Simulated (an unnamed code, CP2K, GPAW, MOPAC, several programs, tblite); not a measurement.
SnS2 (CdCl2 type) from semi-empirical methods to plane-wave DFT

SnS2, CdCl2 type, relaxed with r2SCAN+rVV10 in the unnamed code, was computed with several methods. The symmetry is R-3m (No. 166, trigonal); conventional cell a = 3.661 Å, c = 18.053 Å, 23.29 Å³ an atom. Around Sn lie 6 S at 2.57 Å; around S lie 3 Sn at 2.57 Å. The cell comes from a prototype generator: it can be a known phase or a hypothetical one. Spin polarisation is off.

Space group R-3m:H (No. 166). a = 3.661 Å, b = 3.661 Å, c = 18.053 Å, α = 90.00°, β = 90.00°, γ = 120.00°

| atom | site | symmetry | x | y | z |
| --- | --- | --- | --- | --- | --- |
| Sn | 3a | -3m | 0.0000 | 0.0000 | 0.0000 |
| S | 6c | 3m | 0.3333 | 0.6667 | 0.9190 |

Gaps and times are for a single point on this cell; volume and bulk modulus come from each method's own relaxation or energy curve at fixed shape, which is too stiff where a cell has free coordinates or axes. Times are rough, from shared hosts (Arm Neoverse V1), and each method has its own mesh and cell size. A double dagger marks a value from a curve with shape and coordinates held. A star marks a curve whose lowest point is an end point. PM6 (MOPAC), PM7 (MOPAC), GFN1-xTB (tblite), GFN2-xTB (tblite) treat a cluster of cells at its zone centre, which samples few k points: where these miss a band edge, the gap comes out too large for that reason alone. Gaps from k meshes are read at a limited set of points (mesh, symmetry points, PBE's band edges), so each method's own least gap may be somewhat smaller. xTB and the PM methods were fitted mostly to molecules, and can miss a solid's gap by electronvolts. Minimal bases can be far off for gaps. Curves at held shape can't give the bulk modulus of a layered or molecular crystal, so none is listed. GLLB-SC's gap includes the derivative discontinuity. d marks a direct gap, i an indirect one (no mark: not told apart), a dash a value that wasn't computed or didn't pass its checks.

```tsv
method	kind	gap (eV)	own volume (Å³/atom)	bulk modulus (GPa)	atoms computed	processor time
light PBE (260 eV and a coarse mesh)	light plane-wave	1.08 i	–	–	3	1.2 s
GFN1-xTB (tblite)	tight binding	1.61	21.07*‡	–	81	–
PBE	semilocal	1.10 i	–	–	3	5.7 s
PBE/single zeta (GPAW)	small basis	1.31 d	–	–	3	–
GFN2-xTB (tblite)	tight binding	0.97	23.68‡	–	81	–
PM7 (MOPAC)	semi-empirical	6.69	–	–	81	–
r2SCAN	semilocal	1.40 i	–	–	3	14 s
PBE/SZV (CP2K)	small basis	1.68 i	25.02‡	–	3	–
PM6 (MOPAC)	semi-empirical	6.10	–	–	81	–
PBE/DZVP (CP2K)	small basis	1.04 i	24.75‡	–	3	–
GLLB-SC (GPAW)	model potential	2.22	–	–	3	–
```

Against r2SCAN (1.40 eV) and with closed or daggered gaps left aside, the nearest gap at the points sampled is that of PBE/single zeta (GPAW) (-0.09 eV) and the farthest that of PM7 (MOPAC) (+5.29 eV). r2SCAN is only a yardstick of convenience: semilocal gaps usually lie below measured ones, which GLLB-SC and hybrids aim to mend.

No spin-orbit coupling is included; it can move band edges with weight on the heavy atoms by tenths of an eV.
